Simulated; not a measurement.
A relaxation of cell and atoms of AlGa3N4 as one 8-atom ordering (Amm2) on the zincblende lattice with a PAW code, at the level PBE. It starts from a guessed cell.

```yaml
crystal:
  lattice:
    - [2.9594735072, 0.0, 0.0]
    - [0.0, 2.9594735072, 4.1853275714]
    - [0.0, -2.9594735072, 4.1853275714]
  atoms:
    - { symbol: Al, position: [0.0, 0.0, 0.0] }
    - { symbol: Ga, position: [0.5, 0.0, 0.5] }
    - { symbol: Ga, position: [0.5, 0.5, 0.0] }
    - { symbol: Ga, position: [0.0, 0.5, 0.5] }
    - { symbol: "N", position: [0.5, 0.125, 0.125] }
    - { symbol: "N", position: [0.0, 0.125, 0.625] }
    - { symbol: "N", position: [0.0, 0.625, 0.125] }
    - { symbol: "N", position: [0.5, 0.625, 0.625] }
kpoints:
  mp_grid: { grid: [8, 6, 6] }
hamiltonian:
  xc: pbe
scf:
  occupations: { method: fermi_dirac, width: 0.02 }
relax:
  f_tol: 0.005
  cell: {}
```

The trajectory has 10 recorded frames, each with fractional positions and then forces in eV/Å along x, y and z. The last, and any step after a large change of cell, is solved on a basis re-selected at its cell; pressure is positive in compression.

Step 1: energy 0.0 meV/atom from step 1, largest force component 1.897 eV/Å, pressure +65.11 GPa; a = 2.959 Å, b = 5.126 Å, c = 5.126 Å, α = 70.53°, β = 90.00°, γ = 90.00°
```
Al 0.0000 0.0000 0.0000     0.000   0.000  -0.006
Ga 0.5000 0.0000 0.5000     0.000  -0.037   0.002
Ga 0.5000 0.5000 0.0000     0.000   0.037   0.002
Ga 0.0000 0.5000 0.5000     0.000   0.000   0.023
N  0.5000 0.1250 0.1250     0.000   0.000  -1.897
N  0.0000 0.1250 0.6250     0.000  -1.315   0.948
N  0.0000 0.6250 0.1250     0.000   1.315   0.948
N  0.5000 0.6250 0.6250     0.000   0.000  -0.020
```

Step 2: energy -299.7 meV/atom from step 1, largest force component 0.667 eV/Å, pressure +25.03 GPa; a = 3.073 Å, b = 5.319 Å, c = 5.319 Å, α = 70.54°, β = 90.00°, γ = 90.00°
```
Al 0.0000 0.0003 0.0003     0.000   0.000  -0.008
Ga 0.5000 0.0005 0.4995     0.000   0.003   0.005
Ga 0.5000 0.4995 0.0005     0.000  -0.003   0.005
Ga 0.0000 0.4998 0.4998     0.000   0.000  -0.008
N  0.5000 0.1218 0.1218     0.000   0.000  -0.667
N  0.0000 0.1233 0.6298     0.000  -0.459   0.348
N  0.0000 0.6298 0.1233     0.000   0.459   0.348
N  0.5000 0.6250 0.6250     0.000   0.000  -0.024
```

Step 3: energy -374.1 meV/atom from step 1, largest force component 0.397 eV/Å, pressure -2.96 GPa; a = 3.204 Å, b = 5.519 Å, c = 5.519 Å, α = 70.72°, β = 90.00°, γ = 90.00°
```
Al 0.0000 0.0007 0.0007     0.000   0.000  -0.083
Ga 0.5000 0.0003 0.4997     0.000  -0.004   0.034
Ga 0.5000 0.4997 0.0003     0.000   0.004   0.034
Ga 0.0000 0.4999 0.4999     0.000   0.000  -0.024
N  0.5000 0.1212 0.1212     0.000   0.000  -0.397
N  0.0000 0.1233 0.6302     0.000  -0.329   0.206
N  0.0000 0.6302 0.1233     0.000   0.329   0.206
N  0.5000 0.6246 0.6246     0.000   0.000   0.024
```

Task: Estimate where the relaxation ends.

Result:
Step 4: energy -377.4 meV/atom from step 1, largest force component 0.133 eV/Å, pressure -0.37 GPa; a = 3.179 Å, b = 5.507 Å, c = 5.507 Å, α = 70.58°, β = 90.00°, γ = 90.00°
```
Al 0.0000 0.0005 0.0005     0.000   0.000  -0.046
Ga 0.5000 0.0006 0.4993     0.000  -0.043   0.009
Ga 0.5000 0.4993 0.0006     0.000   0.043   0.009
Ga 0.0000 0.4995 0.4995     0.000   0.000   0.035
N  0.5000 0.1199 0.1199     0.000   0.000  -0.133
N  0.0000 0.1226 0.6325     0.000  -0.104   0.067
N  0.0000 0.6325 0.1226     0.000   0.104   0.067
N  0.5000 0.6250 0.6250     0.000   0.000  -0.008
```

Step 5: energy -377.6 meV/atom from step 1, largest force component 0.017 eV/Å, pressure +0.09 GPa; a = 3.178 Å, b = 5.501 Å, c = 5.501 Å, α = 70.55°, β = 90.00°, γ = 90.00°
```
Al 0.0000 0.0004 0.0004     0.000   0.000  -0.004
Ga 0.5000 0.0006 0.4995     0.000  -0.015  -0.002
Ga 0.5000 0.4995 0.0006     0.000   0.015  -0.002
Ga 0.0000 0.4996 0.4996     0.000   0.000   0.017
N  0.5000 0.1194 0.1194     0.000   0.000  -0.016
N  0.0000 0.1223 0.6334     0.000  -0.008   0.006
N  0.0000 0.6334 0.1223     0.000   0.008   0.006
N  0.5000 0.6249 0.6249     0.000   0.000  -0.005
```

Step 6: energy -377.6 meV/atom from step 1, largest force component 0.002 eV/Å, pressure 0.00 GPa; a = 3.178 Å, b = 5.502 Å, c = 5.502 Å, α = 70.57°, β = 90.00°, γ = 90.00°
```
Al 0.0000 0.0004 0.0004     0.000   0.000   0.002
Ga 0.5000 0.0005 0.4996     0.000   0.000  -0.001
Ga 0.5000 0.4996 0.0005     0.000   0.000  -0.001
Ga 0.0000 0.4996 0.4996     0.000   0.000   0.001
N  0.5000 0.1193 0.1193     0.000   0.000   0.000
N  0.0000 0.1223 0.6335     0.000   0.000  -0.001
N  0.0000 0.6335 0.1223     0.000   0.000  -0.001
N  0.5000 0.6249 0.6249     0.000   0.000   0.000
```

Step 7: energy -397.5 meV/atom from step 1, largest force component 0.004 eV/Å, pressure +2.21 GPa; a = 3.178 Å, b = 5.502 Å, c = 5.502 Å, α = 70.57°, β = 90.00°, γ = 90.00°
```
Al 0.0000 0.0004 0.0004     0.000   0.000   0.004
Ga 0.5000 0.0005 0.4996     0.000   0.001  -0.001
Ga 0.5000 0.4996 0.0005     0.000  -0.001  -0.001
Ga 0.0000 0.4996 0.4996     0.000   0.000   0.000
N  0.5000 0.1193 0.1193     0.000   0.000   0.004
N  0.0000 0.1223 0.6335     0.000   0.002  -0.003
N  0.0000 0.6335 0.1223     0.000  -0.002  -0.003
N  0.5000 0.6249 0.6249     0.000   0.000   0.000
```

Step 8: energy -398.1 meV/atom from step 1, largest force component 0.004 eV/Å, pressure +0.22 GPa; a = 3.190 Å, b = 5.522 Å, c = 5.522 Å, α = 70.58°, β = 90.00°, γ = 90.00°
```
Al 0.0000 0.0004 0.0004     0.000   0.000  -0.004
Ga 0.5000 0.0004 0.4997     0.000   0.000  -0.002
Ga 0.5000 0.4997 0.0004     0.000   0.000  -0.002
Ga 0.0000 0.4996 0.4996     0.000   0.000  -0.001
N  0.5000 0.1193 0.1193     0.000   0.000   0.002
N  0.0000 0.1222 0.6335     0.000   0.000   0.004
N  0.0000 0.6335 0.1222     0.000   0.000   0.004
N  0.5000 0.6248 0.6248     0.000   0.000   0.001
```

Step 9: energy -398.0 meV/atom from step 1, largest force component 0.002 eV/Å, pressure +0.01 GPa; a = 3.191 Å, b = 5.524 Å, c = 5.524 Å, α = 70.58°, β = 90.00°, γ = 90.00°
```
Al 0.0000 0.0004 0.0004     0.000   0.000   0.001
Ga 0.5000 0.0004 0.4997     0.000   0.000   0.000
Ga 0.5000 0.4997 0.0004     0.000   0.000   0.000
Ga 0.0000 0.4996 0.4996     0.000   0.000   0.000
N  0.5000 0.1193 0.1193     0.000   0.000   0.001
N  0.0000 0.1223 0.6335     0.000   0.001  -0.002
N  0.0000 0.6335 0.1223     0.000  -0.001  -0.002
N  0.5000 0.6249 0.6249     0.000   0.000   0.001
```

Step 10: energy -398.5 meV/atom from step 1, largest force component 0.002 eV/Å, pressure +0.01 GPa; a = 3.191 Å, b = 5.524 Å, c = 5.524 Å, α = 70.58°, β = 90.00°, γ = 90.00°
```
Al 0.0000 0.0004 0.0004     0.000   0.000   0.001
Ga 0.5000 0.0004 0.4997     0.000   0.000   0.000
Ga 0.5000 0.4997 0.0004     0.000   0.000   0.000
Ga 0.0000 0.4996 0.4996     0.000   0.000   0.000
N  0.5000 0.1193 0.1193     0.000   0.000   0.002
N  0.0000 0.1223 0.6335     0.000   0.001  -0.002
N  0.0000 0.6335 0.1223     0.000  -0.001  -0.002
N  0.5000 0.6249 0.6249     0.000   0.000   0.001
```

The walk took 8 steps and changed the volume by +25.3 %. The last SCF, on a fresh basis, lies 398 meV an atom below the first. At the end: the symmetry is Amm2 (No. 38, orthorhombic); a = 3.191 Å, b = 6.383 Å, c = 9.019 Å in the conventional setting, 11.48 Å³ an atom. Al has 4 N at 1.91–1.92 Å; Ga has 4 N at 1.96–1.98 Å; Ga has 4 N at 1.95–1.97 Å; N has 2 Al at 1.92 Å and 2 Ga at 1.98 Å; N has 1 Al at 1.91 Å and 3 Ga at 1.97 Å; N has 4 Ga at 1.95–1.96 Å.

Command: `dft run input.yaml --threads 2 --pin off --max-ram 18432MiB --backend cpu --events-out ev --progress --plain --runs-dir out`. It took 58 s on 2 threads of AMD EPYC 7R13 Processor (Zen 3), on a shared host; peak host memory 0.58 GiB.

No spin polarisation. The prototype was imposed, so other structures may be more stable.
